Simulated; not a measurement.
All numbers below come from DFT PBE, scalar-relativistic, plane waves, PAW. All cells share a 420 eV cutoff and Γ-centred k meshes spaced about 0.3 Å⁻¹ or finer (0.25 for metals, 2π included). Collinear spin in cells that started with moments and kept them past the coarse steps, no spin elsewhere.

These are static total energies at zero pressure. All come from trial cells, and lower structures may exist.

Task: These unrelaxed guesses for KTi₄Zn₂ are each relaxed within their symmetry. Order them by the energy at which they end, lowest first.
A.

```xyz
7
Lattice="4.3000 0.0000 0.0000 0.0000 4.3000 0.0000 0.0000 0.0000 8.4000" Properties=species:S:1:pos:R:3 pbc="T T T"
K     0.0000    0.0000    4.2000
Ti    0.0000    2.1500    6.8460
Ti    2.1500    0.0000    6.8460
Ti    0.0000    2.1500    1.5540
Ti    2.1500    0.0000    1.5540
Zn    0.0000    0.0000    0.0000
Zn    2.1500    2.1500    0.0000
```

B.

```xyz
7
Lattice="4.3000 0.0000 0.0000 0.0000 4.3000 0.0000 0.0000 0.0000 8.5000" Properties=species:S:1:pos:R:3 pbc="T T T"
K     0.0000    0.0000    0.0000
Ti    0.0000    0.0000    4.2500
Ti    2.1500    2.1500    4.2500
Ti    0.0000    2.1500    5.7800
Ti    2.1500    0.0000    5.7800
Zn    0.0000    2.1500    2.7625
Zn    2.1500    0.0000    2.7625
```

C.

```xyz
7
Lattice="4.3000 0.0000 0.0000 0.0000 4.3000 0.0000 0.0000 0.0000 8.4000" Properties=species:S:1:pos:R:3 pbc="T T T"
K     2.1500    0.0000    4.2000
Ti    2.1500    0.0000    0.0000
Ti    0.0000    2.1500    0.0000
Ti    2.1500    2.1500    6.8880
Ti    2.1500    2.1500    1.5120
Zn    0.0000    0.0000    1.5120
Zn    0.0000    0.0000    6.8880
```

D.

```xyz
7
Lattice="3.5810 0.0000 0.0000 0.0000 3.5810 0.0000 0.0000 0.0000 9.3015" Properties=species:S:1:pos:R:3 pbc="T T T"
K     1.7905    1.7905    0.0000
Ti    1.7905    0.0000    1.3952
Ti    0.0000    1.7905    7.9063
Ti    1.7905    1.7905    4.6508
Ti    0.0000    0.0000    4.6508
Zn    1.7905    0.0000    6.8933
Zn    0.0000    1.7905    2.4082
```

Result: B (ends in P4mm, 0 meV/atom), D (ends in P-4m2, 19 meV/atom), C (ends in Pmmm, 61 meV/atom), A (ends in P4/mmm, 164 meV/atom). Even the lowest end lies +0.14 eV/atom against the elements.

A magnetic state wasn't ruled out in cells without spin, among them Pmmm. With atoms moved at random, P-4m2 and Pmmm came back. The P4mm cell has imaginary phonons, to 21i cm⁻¹ on its k mesh, which in a cell without a gap can be an artefact. Without a clear test, and held by symmetry: P4/mmm. Some types were kept out of the candidates beforehand, so the set may lack a known form.

Timing: 8 of the runs behind this (PBE cell relaxation; inputs of 7 atoms) took 47 s to 4 min of wall time each (median 70 s), on one thread of Intel Xeon 6975P-C (Granite Rapids). Launch command: `dft run input.yaml --threads 1 --pin off --max-ram 2560MiB --backend cpu --events-out ev --progress --plain --runs-dir out`. The hosts were shared, so the times are rough. The program was a development build.
